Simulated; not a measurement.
## Energy ranking of Ga2SbN3 structures

The calculation used an electronic-structure code, DFT PBE, scalar-relativistic, plane waves, PAW. All cells share a 420 eV cutoff and Γ-centred k meshes spaced at most about 0.3 Å⁻¹ (about 0.25 or finer for metals, 2π included). No spin polarisation.

Formation energies are uncorrected and refer to the elements' standard structures at the same level (N₂ as a molecule).

All energies are static (0 K, no zero-point motion). Only the structures computed here compete, so a lower one can exist. Weakly bound directions are ill-defined at this level, which has no dispersion term (P3m1), and this can change margins and order among such cells. These runs have no spin–orbit coupling, which can matter for Sb. Kohn–Sham gaps at this level usually fall short of measured ones. The missing spin–orbit coupling can work the other way here. The zero gap of P3m1, Imm2 may come from the functional, which often closes small gaps.

Invented guesses were relaxed alike, and ends that match in structure were merged. ΔE counts from the first row. Coordination counts N atoms around Ga and Sb (those within 1.25 times the shortest such distance or 1.15 times the sum of covalent radii, 1.27 where that leaves under three). The ends were matched against large subsets of the Crystallography Open Database and the Materials Project, so a missing match doesn't prove that a structure is unreported.

```
#                         reached from  type and space group  atoms  Å³/atom  coordination  ΔE (meV/atom)  gap on mesh (eV)  in databases
1  a cell proposed by chemical analogy       Cmc2_1 (No. 36)     12     13.9    Ga 4, Sb 4              0              1.54      no match
2  a cell proposed by chemical analogy            Cc (No. 9)     12     13.8    Ga 4, Sb 3             45              1.05      no match
3  a cell proposed by chemical analogy        P3m1 (No. 156)      6     14.0    Ga 4, Sb 3             71              0.00      no match
4  a cell proposed by chemical analogy         Imm2 (No. 44)      6     13.8    Ga 4, Sb 4             93              0.00      no match
```

The lowest: Space group Cmc2_1 (No. 36), orthorhombic, a = 10.384 Å, b = 5.776 Å, c = 5.551 Å. Ga is surrounded by 4 N at 1.94–2.04 Å; Sb has 4 N at 2.22–2.31 Å; N on a site of symmetry 1 is surrounded by 3 Ga at 1.94–1.96 Å and 1 Sb at 2.31 Å; N on a site of symmetry m is surrounded by 2 Ga at 2.04 Å and 2 Sb at 2.22–2.27 Å. Its energy over the elements is +0.041 eV/atom. It can't be a ground state, since the elements alone are lower. An observed structure of this formula, if there is one, may be missing.

```
CELL_PARAMETERS angstrom
5.19217 -2.88784 0.00000
5.19217 2.88784 0.00000
0.00000 0.00000 5.55095
ATOMIC_POSITIONS crystal
Ga 0.49566 0.15167 0.50239
Ga 0.15167 0.49566 0.00239
Ga 0.50434 0.84833 0.00239
Ga 0.84833 0.50434 0.50239
Sb 0.20312 0.79688 0.55687
Sb 0.79688 0.20312 0.05687
N 0.17294 0.43507 0.65505
N 0.56493 0.82706 0.65505
N 0.82265 0.17735 0.45505
N 0.43507 0.17294 0.15505
N 0.82706 0.56493 0.15505
N 0.17735 0.82265 0.95505
```

The second: Space group Cc (No. 9), monoclinic, a = 5.761 Å, b = 11.010 Å, c = 5.606 Å, β = 111.0°. Ga on its first site is surrounded by 4 N at 1.92–2.00 Å; around Ga on its second site lie 4 N at 1.96–2.05 Å; around Sb lie 1 N at 2.05 Å and 2 N at 2.21–2.25 Å; N on its first site has 3 Ga at 1.98–1.99 Å and 1 Sb at 2.21 Å; 2 more sites not described. Counting N atoms around Ga and Sb, the first has Ga 4, Sb 4 and the second has Ga 4, Sb 3. Cells relaxed within their symmetry can be saddle points.

```
Ga Sb N
1.0
     2.88063   -5.50512    0.00000
     2.88063    5.50512    0.00000
    -2.01140    0.00000    5.23290
Ga Sb N
4 2 6
Cartesian
  1.8689 2.9044 2.6359
  2.8746 -2.9044 0.0195
  1.8463 -4.5726 2.6335
  2.8520 4.5726 0.0171
  0.9155 1.1089 5.1560
  1.9212 -1.1089 2.5395
  1.9018 3.0141 4.6120
  2.9075 -3.0141 1.9956
  1.9848 -1.5125 4.5450
  2.9905 1.5125 1.9285
  -0.2507 -0.8584 2.0033
  -1.2564 0.8584 4.6197
```

Some types were kept out of the candidates beforehand, so the set may lack a known form.
